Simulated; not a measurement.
Method: DFT PBE, scalar-relativistic, plane waves, PAW. All cells share a 420 eV cutoff and Γ-centred k meshes spaced at most about 0.3 Å⁻¹ (about 0.25 or finer for metals, 2π included). No spin polarisation in the final relaxations.

Temperature and zero-point effects are left out. All come from trial cells, and lower structures may exist.

Problem. Which of these relaxed structures of GeSbTe3 is the lowest in energy?
A.

```xyz
5
Lattice="4.1847 0.0000 0.0000 0.0000 4.1847 0.0000 0.0000 0.0000 9.2016" Properties=species:S:1:pos:R:3 pbc="T T T"
Ge    0.0000    0.0000    0.0000
Sb    2.0924    2.0924    4.6008
Te    2.0924    2.0924    1.4948
Te    2.0924    2.0924    7.7068
Te    0.0000    0.0000    4.6008
```

B.

```xyz
5
Lattice="4.9316 0.0000 0.0000 -2.4658 4.2709 0.0000 0.0000 0.0000 9.1570" Properties=species:S:1:pos:R:3 pbc="T T T"
Ge    2.4658    1.4236    0.0000
Sb    0.0000    2.8473    4.5785
Te    0.0000    0.0000    7.7654
Te    0.0000    0.0000    1.3917
Te    2.4658    1.4236    4.5785
```

C.

```xyz
5
Lattice="5.3885 0.0000 0.0000 0.0000 5.3885 0.0000 0.0000 0.0000 5.3885" Properties=species:S:1:pos:R:3 pbc="T T T"
Ge    2.6943    2.6943    2.6943
Sb    0.0000    0.0000    0.0000
Te    0.0000    2.6943    2.6943
Te    2.6943    0.0000    2.6943
Te    2.6943    2.6943    0.0000
```

D.

```xyz
5
Lattice="4.2995 0.0000 0.0000 0.0000 4.2995 0.0000 0.0000 0.0000 9.0591" Properties=species:S:1:pos:R:3 pbc="T T T"
Ge    2.1497    2.1497    6.7360
Sb    0.0000    0.0000    8.7772
Te    2.1497    2.1497    0.6275
Te    0.0000    2.1497    4.4671
Te    2.1497    0.0000    4.4671
```

Solution. A. It has space group P4/mmm (No. 123); the next, D, with space group P4mm (No. 99), lies 62 meV/atom higher. Counting all near atoms (for each partner element, those within 1.25 times its shortest distance or 1.15 times the sum of covalent radii, where it is the nearest in units of that sum or under 1.3; a plus sign parts groups by distance over the sum of covalent radii; the shortest distance is added where it exceeds 1.18 times the sum of covalent radii; a slash parts the counts of unlike sites), the lowest has Ge 8 from 3.3 Å, Sb 6, Te 4/2+4 and the next has Ge 5, Sb 4, Te 5/6. The lowest holds Te–Te pairs (shortest 2.99 Å); in the next the shortest Te–Te distance is 3.04 Å, near bonding range too. Even the lowest lies +0.17 eV/atom against the elements.

No dispersion correction is applied, so the spacing and binding between layers, chains or molecules are poorly described (P4mm, P-6m2), and this can change margins and order among such cells. These runs have no spin–orbit coupling, which can matter for Sb and Te. In P4/mmm, P4mm, P-6m2, Pm-3m an odd number of electrons in the primitive cell allows no gap without spin; a larger cell or a magnetic state could open one. A magnetic state wasn't ruled out in cells without spin, among them P4/mmm, P4mm, P-6m2, Pm-3m. Cells relaxed within their symmetry can be saddle points. Some structure types and database cells were kept out of the candidates from the start, so a known form may be missing.

Cost: 4 of the runs behind this (PBE cell relaxation; inputs of 5 atoms) took 69 s to 8.3 min of wall time each, on one thread of Intel Xeon at 2.7 GHz. Launch command: `dft run input.yaml --threads 1 --pin off --max-ram 2560MiB --backend cpu --events-out ev --progress --plain --runs-dir out`. The hosts were shared, so the times are rough. The program was a development build.
